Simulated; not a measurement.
Input for the program (plane-wave DFT, PAW):

```yaml
crystal:
  lattice:
    - [4.0343836439, 0.0, 0.0]
    - [-2.0171918219, 3.4938787242, 0.0]
    - [0.0, 0.0, 28.0]
  atoms:
    - { symbol: In, position: [0.3333333333, 0.6666666667, 0.5090004566] }
    - { symbol: P, position: [0.6666666667, 0.3333333333, 0.4909995434] }
  periodic: [true, true, false]
basis:
  ecutwfc: 420
kpoints:
  mp_grid: { grid: [9, 9, 1] }
  band_path:
    path:
      - [0, 0, 0]
      - [0.5, 0, 0]
      - [0.333333333333, 0.333333333333, 0]
      - [0, 0, 0]
    npoints: 8
hamiltonian:
  xc: pbe
  dispersion: d3bj
scf:
  occupations: { method: gaussian, width: 0.02 }
output:
  forces: true
  stress: true
  eigenvalues: true
relax:
  adjacent_minimum: "off"
  f_tol: 0.01
  max_steps: 40
```

It can be run as
```bash
dft run input.yaml --threads 1 --pin off --backend cpu --events-out ev --progress --plain --runs-dir out  # memory cap (--max-ram) not shown
```

The calculation used DFT PBE+D3(BJ), scalar-relativistic, plane waves, PAW.

From the run's log, abridged:

```
Warning: output.stress: scf.convergence.dr2_threshold = 1e-7 eV (the SCF's general default) is looser than the 2e-10 eV advised for a printed stress (1e-10 eV for each atom of the cell: 2). ...
Pseudopotentials: kind: paw
Pseudopotential: In, paw, valence charge 13, recommended cutoff 420 eV (normal)
Pseudopotential: P, paw, valence charge 5, recommended cutoff 420 eV (normal)
Functional definition: PBE
Crystal: 2 atoms, lattice volume = 394.678 Å³
Basis set: ecut = 420 eV, 7737 PW (Γ), exchange–correlation on 54×54×384 points (8 copies of the dense FFT grid, shifted against one another)
Bands: 13, of which v1, the nominal top of the filled ones, is band 9 counted from 1 (8 counted from 0)
Symmetry: 6 space group operations
Space group: P3m1 (ITA 156), of the structure as read, at distance tolerance 7.3e-5 Å
k-points: 12 of 81 (time reversal used)
Initial density: superposition of atomic densities (neutral atoms: chi_scale 0, normalization atom), corrected by the library's trained network
Initial wavefunctions: pseudopotential atomic-orbital guess
Functional: x = pbe(κ = 0.804, μ = 0.21951497), c = pbe(β = 0.06672455)
SCF iter   1: F=—  HF=-6353.257712 eV  |F-HF|=—  |Δ(HF+E_count)|=         —  Δρ=1.41e-3  dr2=1.36e-2  ethr=1.77e-3  ⟨swp⟩=11.2  Hψ=1496  notcnv=0
SCF iter   2: F=—  HF=-6353.257420 eV  |F-HF|=—  |Δ(HF+E_count)|=   2.92e-4  Δρ=5.96e-4  dr2=5.68e-3  ethr=7.58e-5  ⟨swp⟩=4.5  Hψ=502  notcnv=0
SCF iter   3: F=—  HF=-6353.257562 eV  |F-HF|=—  |Δ(HF+E_count)|=   1.42e-4  Δρ=4.28e-4  dr2=3.97e-3  ethr=3.16e-5  ⟨swp⟩=4.8  Hψ=394  notcnv=0
SCF iter   4: F=—  HF=-6353.257091 eV  |F-HF|=—  |Δ(HF+E_count)|=   4.71e-4  Δρ=1.68e-4  dr2=1.68e-4  ethr=2.20e-5  ⟨swp⟩=3.7  Hψ=298  notcnv=0
SCF iter   5: F=—  HF=-6353.257236 eV  |F-HF|=—  |Δ(HF+E_count)|=   1.44e-4  Δρ=5.27e-5  dr2=1.65e-5  ethr=9.33e-7  ⟨swp⟩=3.5  Hψ=370  notcnv=0
SCF iter   6: F=-6353.257255 eV  HF=-6353.257254 eV  |F-HF|=8.44e-7  |Δ(HF+E_count)|=   1.85e-5  Δρ=1.41e-5  dr2=5.33e-7  ethr=1.39e-8  ⟨swp⟩=9.8  Hψ=1218  notcnv=0
SCF iter   7: F=-6353.257255 eV  HF=-6353.257255 eV  |F-HF|=4.97e-8  |Δ(HF+E_count)|=   1.03e-6  Δρ=4.39e-6  dr2=7.87e-8  ethr=2.96e-9  ⟨swp⟩=7.1  Hψ=822  notcnv=0
SCF iter   8: F=-6353.257255 eV  HF=-6353.257255 eV  |F-HF|=2.70e-9  |Δ(HF+E_count)|=   1.15e-8  Δρ=1.32e-6  dr2=6.87e-9  ethr=4.37e-10  ⟨swp⟩=2.6  Hψ=514  notcnv=0
SCF 1 converged in 8 iterations: F = -6353.257255 eV  dr2 = 6.87e-9
relax step   1: F+E_penalty+E_count = -6353.25725529 eV  Δ(F+E_penalty+E_count) = +0.000e0 eV  max|allowed force component| = 3.417e-1 eV/Å  Δτ_max = 0.0000 Å  (8 SCF iters, dr2 threshold 2.50e-6 eV, accepted)
Initial density: handed on by an earlier stage of this run
Initial wavefunctions: those handed on with the density
SCF iter   1: F=—  HF=-6353.282695 eV  |F-HF|=—  |Δ(HF+E_count)|=         —  Δρ=8.90e-4  dr2=4.04e-3  ethr=2.20e-5  ⟨swp⟩=4.2  Hψ=1006  notcnv=0
SCF iter   2: F=—  HF=-6353.281808 eV  |F-HF|=—  |Δ(HF+E_count)|=   8.88e-4  Δρ=4.83e-4  dr2=2.21e-3  ethr=2.20e-5  ⟨swp⟩=5.8  Hψ=375  notcnv=0
SCF iter   3: F=—  HF=-6353.281695 eV  |F-HF|=—  |Δ(HF+E_count)|=   1.12e-4  Δρ=2.76e-4  dr2=1.67e-3  ethr=1.23e-5  ⟨swp⟩=4.3  Hψ=373  notcnv=0
SCF iter   4: F=—  HF=-6353.281417 eV  |F-HF|=—  |Δ(HF+E_count)|=   2.79e-4  Δρ=1.19e-4  dr2=5.81e-5  ethr=9.29e-6  ⟨swp⟩=3.6  Hψ=333  notcnv=0
SCF iter   5: F=-6353.281417 eV  HF=-6353.281416 eV  |F-HF|=5.03e-7  |Δ(HF+E_count)|=   1.62e-7  Δρ=3.48e-5  dr2=2.15e-6  ethr=4.05e-8  ⟨swp⟩=10.3  Hψ=1251  notcnv=0
SCF 2 converged in 5 iterations: F = -6353.281417 eV  dr2 = 2.15e-6
relax step   2: F+E_penalty+E_count = -6353.28141686 eV  Δ(F+E_penalty+E_count) = -2.416e-2 eV  max|allowed force component| = 2.012e-1 eV/Å  Δτ_max = 0.0436 Å  (5 SCF iters, dr2 threshold 7.30e-6 eV, accepted)
SCF iter   1: F=—  HF=-6353.291465 eV  |F-HF|=—  |Δ(HF+E_count)|=         —  Δρ=1.30e-3  dr2=7.72e-3  ethr=4.27e-4  ⟨swp⟩=5.9  Hψ=783  notcnv=0
SCF iter   2: F=—  HF=-6353.289288 eV  |F-HF|=—  |Δ(HF+E_count)|=   2.18e-3  Δρ=6.68e-4  dr2=3.49e-3  ethr=4.29e-5  ⟨swp⟩=5.2  Hψ=522  notcnv=0
SCF iter   3: F=—  HF=-6353.289559 eV  |F-HF|=—  |Δ(HF+E_count)|=   2.71e-4  Δρ=4.32e-4  dr2=5.22e-3  ethr=1.94e-5  ⟨swp⟩=4.6  Hψ=375  notcnv=0
SCF iter   4: F=—  HF=-6353.288710 eV  |F-HF|=—  |Δ(HF+E_count)|=   8.50e-4  Δρ=1.60e-4  dr2=6.16e-5  ethr=1.94e-5  ⟨swp⟩=4.4  Hψ=336  notcnv=0
SCF iter   5: F=—  HF=-6353.288758 eV  |F-HF|=—  |Δ(HF+E_count)|=   4.80e-5  Δρ=4.40e-5  dr2=5.11e-6  ethr=3.42e-7  ⟨swp⟩=2.8  Hψ=326  notcnv=0
SCF iter   6: F=-6353.288759 eV  HF=-6353.288759 eV  |F-HF|=7.84e-8  |Δ(HF+E_count)|=   1.23e-6  Δρ=1.16e-5  dr2=3.57e-7  ethr=1.41e-8  ⟨swp⟩=11.3  Hψ=1045  notcnv=0
SCF 3 converged in 6 iterations: F = -6353.288759 eV  dr2 = 3.57e-7
relax step   3: F+E_penalty+E_count = -6353.28875902 eV  Δ(F+E_penalty+E_count) = -7.342e-3 eV  max|allowed force component| = 9.891e-2 eV/Å  Δτ_max = 0.0601 Å  (6 SCF iters, dr2 threshold 2.53e-6 eV, accepted)
SCF iter   1: F=—  HF=-6353.290662 eV  |F-HF|=—  |Δ(HF+E_count)|=         —  Δρ=3.77e-4  dr2=6.39e-4  ethr=3.59e-5  ⟨swp⟩=5.5  Hψ=665  notcnv=0
SCF iter   2: F=—  HF=-6353.290483 eV  |F-HF|=—  |Δ(HF+E_count)|=   1.78e-4  Δρ=1.77e-4  dr2=1.78e-4  ethr=3.55e-6  ⟨swp⟩=3.7  Hψ=440  notcnv=0
SCF iter   3: F=—  HF=-6353.290509 eV  |F-HF|=—  |Δ(HF+E_count)|=   2.60e-5  Δρ=1.12e-4  dr2=3.75e-4  ethr=9.88e-7  ⟨swp⟩=2.3  Hψ=281  notcnv=0
SCF iter   4: F=—  HF=-6353.290450 eV  |F-HF|=—  |Δ(HF+E_count)|=   5.93e-5  Δρ=4.63e-5  dr2=8.26e-6  ethr=9.88e-7  ⟨swp⟩=2.7  Hψ=282  notcnv=0
SCF iter   5: F=-6353.290449 eV  HF=-6353.290449 eV  |F-HF|=4.79e-8  |Δ(HF+E_count)|=   7.68e-7  Δρ=1.19e-5  dr2=3.18e-7  ethr=1.31e-8  ⟨swp⟩=12.4  Hψ=1090  notcnv=0
SCF 4 converged in 5 iterations: F = -6353.290449 eV  dr2 = 3.18e-7
relax step   4: F+E_penalty+E_count = -6353.29044945 eV  Δ(F+E_penalty+E_count) = -1.690e-3 eV  max|allowed force component| = 2.489e-4 eV/Å  Δτ_max = 0.0174 Å  (5 SCF iters, dr2 threshold 2.37e-6 eV, accepted)
SCF iter   1: F=—  HF=-6353.290446 eV  |F-HF|=—  |Δ(HF+E_count)|=         —  Δρ=1.19e-5  dr2=3.16e-7  ethr=1.76e-9  ⟨swp⟩=1.0  Hψ=600  notcnv=0
SCF iter   2: F=—  HF=-6353.290449 eV  |F-HF|=—  |Δ(HF+E_count)|=   3.72e-6  Δρ=5.98e-6  dr2=1.77e-7  ethr=1.76e-9  ⟨swp⟩=2.9  Hψ=264  notcnv=0
SCF iter   3: F=—  HF=-6353.290450 eV  |F-HF|=—  |Δ(HF+E_count)|=   9.64e-8  Δρ=4.85e-6  dr2=5.14e-7  ethr=5.56e-10  ⟨swp⟩=8.8  Hψ=895  notcnv=0  recentre
SCF iter   4: F=-6353.290450 eV  HF=-6353.290450 eV  |F-HF|=7.08e-10  |Δ(HF+E_count)|=   7.09e-8  Δρ=6.51e-7  dr2=9.85e-10  ethr=5.56e-10  ⟨swp⟩=4.4  Hψ=695  notcnv=0
SCF 5 converged in 4 iterations: F = -6353.290450 eV  dr2 = 9.85e-10
relax step   5: F+E_penalty+E_count = -6353.29044950 eV  Δ(F+E_penalty+E_count) = -5.855e-8 eV  max|allowed force component| = 5.465e-5 eV/Å  Δτ_max = 0.0000 Å  (4 SCF iters, accepted)
SCF converged after 4 iterations
Free energy (F): -6353.290450 eV
Harris-Foulkes:  -6353.290450 eV  (|F-HF|=7.08e-10)
Internal energy: -6353.290450 eV  (E = F + TS)
E sigma→0 (E₀):  -6353.290450 eV
Fermi energy:    -3.984999 eV
--- Per-component energies (eV) ---
  E_band       = -259.912276
  E_kinetic    = 312.998880
  E_local      = -14409.258234  (includes V_loc(G=0)·N_el)
  E_nonlocal   = 401.361902
  E_hartree    = 6952.404609
  E_xc         = -276.339147
  E_vxc        = -159.317401  (∫ρ·V_xc dr)
  E_paw        = -4724.067371  (= ΣΔE_a)
  E_vpaw       = -310.507315  (= ΣTr[D̂ρ^β])
  E_aug_tail   = 0.000029  (compensation charges beyond the density's cutoff)
  E_ewald      = 5389.892431
  E_disp       = -0.283549  (pairwise vdW)
  E_smearing   =  0.000000  (= −TS)
--- Forces (eV/Å), atoms counted from 1 ---
  atom   1  In     0.00000000     0.00000000     0.00005153
  atom   2  P      0.00000000     0.00000000    -0.00005777
--- 2D stress c σ (N/m, compression-positive) ---
        2.867254       0.000000       0.000000
        0.000000       2.867254       0.000000
        0.000000       0.000000       0.000000
  P = ½ c Tr σ = 2.8673 N/m
--- Band table (eV; the first three rows and the last of 12) ---
  k-point 0: bands = ["-19.0140", "-18.9051", "-18.9051", "-18.7537", "-18.7537", "-15.3706", "-7.4313", "-4.8244", "-4.8244", "-3.1457", "-1.7595 (-1.7595°)", "-0.5014", "0.1749"]
  k-point 1: bands = ["-19.0170", "-18.9030", "-18.8968", "-18.7573", "-18.7503", "-15.2467", "-7.3923", "-5.7478", "-5.0549", "-2.6858", "-1.3843 (-1.3844°)", "-0.3596", "0.1553"]
  k-point 2: bands = ["-19.0340", "-18.8894", "-18.8787", "-18.7655", "-18.7387", "-14.8886", "-7.8751", "-6.4914", "-5.5440", "-2.4344", "-1.2785 (-1.2785°)", "-0.1057", "0.4724"]
  k-point 11: bands = ["-19.0614", "-18.8658", "-18.8490", "-18.7625", "-18.7290", "-13.4742", "-10.1814", "-7.9448", "-5.1814", "-3.0949", "0.0833", "1.4402", "1.6234"]
  ° read free of the cell's end (the report's vacuum.weakly_bound_levels)
--- Relaxed structure (5 steps of the walk, 5 accepted, 0 SCFs on fresh bases) ---
  F+E_penalty+E_count = -6353.29044950 eV   max|allowed force component| = 5.465e-5 eV/Å
  cell:  # Å, volume = 394.6781 Å³
    - [4.03438364, 0.0, 0.0]
    - [-2.01719182, 3.49387872, 0.0]
    - [0.0, 0.0, 28.0]
  atoms:
    - { symbol: In, position: [0.33333333, 0.66666666, 0.51208296] }
    - { symbol: P, position: [0.66666666, 0.33333333, 0.48791703] }
```

The relaxation met its thresholds.

Time and hardware: the PBE+D3(BJ) relaxation behind this (2 atoms in its input) took 52 s (wall time) on one thread (processor not recorded). The program was a development build.
